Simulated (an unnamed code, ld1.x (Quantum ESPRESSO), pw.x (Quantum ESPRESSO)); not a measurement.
**From atom to crystal: RRKJ potential for Co**

```json
{
  "Element": "cobalt (Co)",
  "Generator": "ld1.x (Quantum ESPRESSO) 7.5",
  "Type": "norm-conserving RRKJ (Kleinman–Bylander form)",
  "Functional": "PBEsol",
  "Relativity": "scalar-relativistic",
  "Frozen core": "[Ar]",
  "Valence charge": "9",
  "Reference configuration": "3d8 4s1 4p0",
  "Partial waves": "4p (bound, empty): rc 3.40 bohr; 3d (bound): rc 1.50 bohr; 4s (bound): rc 2.45 bohr",
  "Local potential": "the s channel",
  "Core correction": "a·sin(br)/r model core, default radius (core density twice the valence density)"
}
```

Atomic tests: cutoffs needed: 80 Ry and 120 Ry (the cutoffs (Ry, on a coarse ladder) from which the occupation-weighted sum of valence levels, in a spherical-Bessel basis at the reference potential, stays within 10 and 1 mRy of its value at 400 Ry); ghost test: no extra level below or beside the all-electron valence levels (p, d, s, f tested) (spherical-Bessel basis up to 400 Ry, 20 bohr box); configuration tests: 1 of 7 tests not solved or not reliable.

Crystal test: fcc Co in pw.x 7.5, no spin, 16³ k-points, Fermi–Dirac smearing 0.01 Ry, cutoffs 145/580 Ry. The reference is all-electron LAPW (unnamed code) with the same functional, mesh and smearing; V0 and B0 come from Birch–Murnaghan fits to the pressures at five volumes. Errors are pseudo minus all-electron; Δ is the rms difference of the E(V) curves that follow from these fits, minima aligned, over ±6 % about the mean V0. Mesh and smearing are coarse, so the numbers serve the comparison and aren't converged zero-temperature values; the lattice is a test structure that the element need not adopt. Spin polarisation and strong correlation are left out, which matters for this element.

All-electron: a0 = 3.412 Å (V0 = 9.93 Å³/atom), B0 = 282.2 GPa.

Problem. How far does the potential miss the all-electron equation of state?

Solution. mean pressure error (GPa): +18.01. The pressure does not cross zero within the volumes sampled, so no fit is given. The largest radius (3.40 bohr) exceeds half the bond length (2.28 bohr), so the spheres overlap, which is one possible source of error among others. This is a poor potential for the solid. Atomic configuration tests: 1 of 7 tests not solved or not reliable.

```csv
V (Å³/atom),P all-electron (GPa),P pseudo (GPa)
9.445,15.85,35.52
9.693,7.14,25.82
9.942,-0.40,17.60
10.191,-6.93,10.35
10.439,-12.57,3.87
```

Problem. At the middle volume, how do free energy and pressure move when the wave cutoff is lowered (ecutrho kept at four times it)?

Solution.

| cutoff (Ry) | shift of F (meV/atom) | shift of P (GPa) |
| --- | --- | --- |
| 65 | +1556.6 | -245.61 |
| 87 | +80.6 | +2.06 |
| 116 | +4.5 | -9.18 |

Input at the middle volume:

```
&control
  calculation='scf', prefix='x', pseudo_dir='./', outdir='./tmp', tstress=.true., disk_io='none'
/
&system
  ibrav=0, nat=1, ntyp=1, ecutwfc=145, ecutrho=580, nbnd=12,
  occupations='smearing', smearing='fd', degauss=0.01
/
&electrons
  conv_thr=1e-09, mixing_beta=0.4, electron_maxstep=70
/
ATOMIC_SPECIES
Co 1.0 Co.UPF
CELL_PARAMETERS angstrom
  0.00000000 1.70666358 1.70666358
  1.70666358 0.00000000 1.70666358
  1.70666358 1.70666358 0.00000000
ATOMIC_POSITIONS crystal
Co 0.0000 0.0000 0.0000
K_POINTS automatic
16 16 16 0 0 0
```

```bash
pw.x < Co.scf.in > Co.scf.out
```

Lines of the output:

```
Message from routine setup:
     using ibrav=0 with symmetry is DISCOURAGED, use correct ibrav instead
     lattice parameter (alat)  =       4.5610  a.u.
     unit-cell volume          =      67.0919 (a.u.)^3
     number of electrons       =         9.00
     number of Kohn-Sham states=           12
     kinetic-energy cutoff     =     145.0000  Ry
     charge density cutoff     =     580.0000  Ry
     scf convergence threshold =      1.0E-09
     Exchange-correlation= PBESOL
     number of k points=   145  Fermi-Dirac smearing, width (Ry)=  0.0100
     iteration #  1     ecut=   145.00 Ry     beta= 0.40
     total energy              =     -76.53454161 Ry
     estimated scf accuracy    <       0.34102652 Ry
     iteration #  2     ecut=   145.00 Ry     beta= 0.40
     total energy              =     -76.61613773 Ry
     estimated scf accuracy    <       0.01257491 Ry
     iteration #  3     ecut=   145.00 Ry     beta= 0.40
     total energy              =     -76.61876062 Ry
     estimated scf accuracy    <       0.00027239 Ry
     iteration #  4     ecut=   145.00 Ry     beta= 0.40
     total energy              =     -76.61877163 Ry
     estimated scf accuracy    <       0.00000705 Ry
     iteration #  5     ecut=   145.00 Ry     beta= 0.40
     total energy              =     -76.61877206 Ry
     estimated scf accuracy    <       0.00000124 Ry
     iteration #  6     ecut=   145.00 Ry     beta= 0.40
     total energy              =     -76.61877211 Ry
     estimated scf accuracy    <          5.3E-09 Ry
     iteration #  7     ecut=   145.00 Ry     beta= 0.40
     total energy              =     -76.61877211 Ry
     estimated scf accuracy    <          2.2E-09 Ry
     iteration #  8     ecut=   145.00 Ry     beta= 0.40
     the Fermi energy is    15.7968 ev
!    total energy              =     -76.61877211 Ry
     estimated scf accuracy    <          3.4E-11 Ry
     smearing contrib. (-TS)   =      -0.00921734 Ry
     The total energy is F=E-TS. E is the sum of the following terms:
     one-electron contribution =       5.93597472 Ry
     hartree contribution      =      10.03619279 Ry
     xc contribution           =     -35.00664748 Ry
     ewald contribution        =     -57.57507479 Ry
     convergence has been achieved in   8 iterations
          total   stress  (Ry/bohr**3)                   (kbar)     P=      175.97
     Message from routine punch:
     Nothing written, as per user request (disk_io='none')
```

The run at the middle volume (145 k-points, 8 iterations) took about 38 s on one core of a shared host (Neoverse-V1, 32 threads, 247 GiB, load 11).
